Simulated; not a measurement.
The calculation used DFT PBE, scalar-relativistic, plane waves, PAW. All cells share a 420 eV cutoff and Γ-centred k meshes spaced about 0.3 Å⁻¹ or finer (0.25 for metals, 2π included). No spin polarisation.

Temperature and zero-point effects are left out.

Two forms of Ga2GeO5 were relaxed alike.

A.

```yaml
crystal:
  lattice:
    - [7.99069, 0.00000, 0.00000]
    - [0.00000, 3.06832, 0.00000]
    - [-0.35045, 0.00000, 8.19218]
  atoms:
    - { symbol: Ga, position: [0.50000, 0.00000, 0.50000] }
    - { symbol: Ga, position: [0.35885, 0.50000, 0.16114] }
    - { symbol: Ga, position: [0.64115, 0.50000, 0.83886] }
    - { symbol: Ga, position: [0.00000, 0.00000, 0.00000] }
    - { symbol: Ge, position: [0.15729, 0.50000, 0.65352] }
    - { symbol: Ge, position: [0.84271, 0.50000, 0.34648] }
    - { symbol: O, position: [0.00000, 0.50000, 0.50000] }
    - { symbol: O, position: [0.64141, 0.50000, 0.42028] }
    - { symbol: O, position: [0.35859, 0.50000, 0.57972] }
    - { symbol: O, position: [0.86678, 0.00000, 0.23191] }
    - { symbol: O, position: [0.13322, 0.00000, 0.76809] }
    - { symbol: O, position: [0.50000, 0.50000, 0.00000] }
    - { symbol: O, position: [0.86660, 0.50000, 0.91917] }
    - { symbol: O, position: [0.13340, 0.50000, 0.08083] }
    - { symbol: O, position: [0.62698, 0.00000, 0.70584] }
    - { symbol: O, position: [0.37302, 0.00000, 0.29416] }
```

B.

```yaml
crystal:
  lattice:
    - [3.06119, 0.00000, 0.00000]
    - [0.00000, 8.21517, 0.00000]
    - [0.00000, 0.00000, 7.95975]
  atoms:
    - { symbol: Ga, position: [0.50000, 0.58420, 0.34555] }
    - { symbol: Ga, position: [0.00000, 0.74292, 0.99797] }
    - { symbol: Ga, position: [0.50000, 0.41580, 0.84555] }
    - { symbol: Ga, position: [0.00000, 0.25707, 0.49797] }
    - { symbol: Ge, position: [0.50000, 0.89544, 0.64770] }
    - { symbol: Ge, position: [0.50000, 0.10456, 0.14770] }
    - { symbol: O, position: [0.50000, 0.73050, 0.51855] }
    - { symbol: O, position: [0.50000, 0.68857, 0.13843] }
    - { symbol: O, position: [0.50000, 0.84132, 0.86416] }
    - { symbol: O, position: [0.00000, 0.01477, 0.62348] }
    - { symbol: O, position: [0.00000, 0.45788, 0.36416] }
    - { symbol: O, position: [0.50000, 0.26950, 0.01855] }
    - { symbol: O, position: [0.50000, 0.15868, 0.36416] }
    - { symbol: O, position: [0.50000, 0.31143, 0.63843] }
    - { symbol: O, position: [0.00000, 0.98523, 0.12348] }
    - { symbol: O, position: [0.00000, 0.54212, 0.86416] }
```

Question: Which arrangement of the elements on these sites is preferred, and by what margin?

Answer: B is lower, by 46 meV/atom. The two share one framework of sites and differ in which element sits where. A has space group P2/m (No. 10), 12.6 Å³/atom and a gap of 0.11 eV on its mesh; B has space group Pmc2_1 (No. 26), 12.5 Å³/atom and a gap of 1.94 eV. Counting O atoms around Ga and Ge (those within 1.25 times the shortest such distance or 1.15 times the sum of covalent radii; a plus sign parts nearer from farther groups; a slash parts the counts of unlike sites), A has Ga 4/4+2/6, Ge 4 and B has Ga 4/5+1, Ge 4. In A, around Ga on a site of symmetry 2/m lie 6 O at 1.93–2.03 Å; Ge has 4 O at 1.74–1.81 Å; around O on a site of symmetry 2/m lie 2 Ge at 1.74 Å; 7 more sites not described. In B, Ga on its first site has 4 O at 1.83–1.86 Å; Ge is surrounded by 4 O at 1.70–1.83 Å; around O on its first site lie 1 Ge at 1.70 Å and 1 Ga at 1.83 Å; 5 more sites not described. Both come from trial cells of a structure search.

Kohn–Sham gaps at this level usually fall short of measured ones. Small gaps are read on the mesh alone, and bands can cross between its points. Cells relaxed within their symmetry can be saddle points.

Two of the runs behind this (PBE cell relaxation; inputs of 16 atoms) took 24 min of wall time each, on one thread of Intel Xeon at 2.5 GHz (Skylake/Cascade Lake). Launch command: `dft run input.yaml --threads 1 --pin off --max-ram 2560MiB --backend cpu --events-out ev --progress --plain --runs-dir out`. The hosts were shared, and the program was a development build.
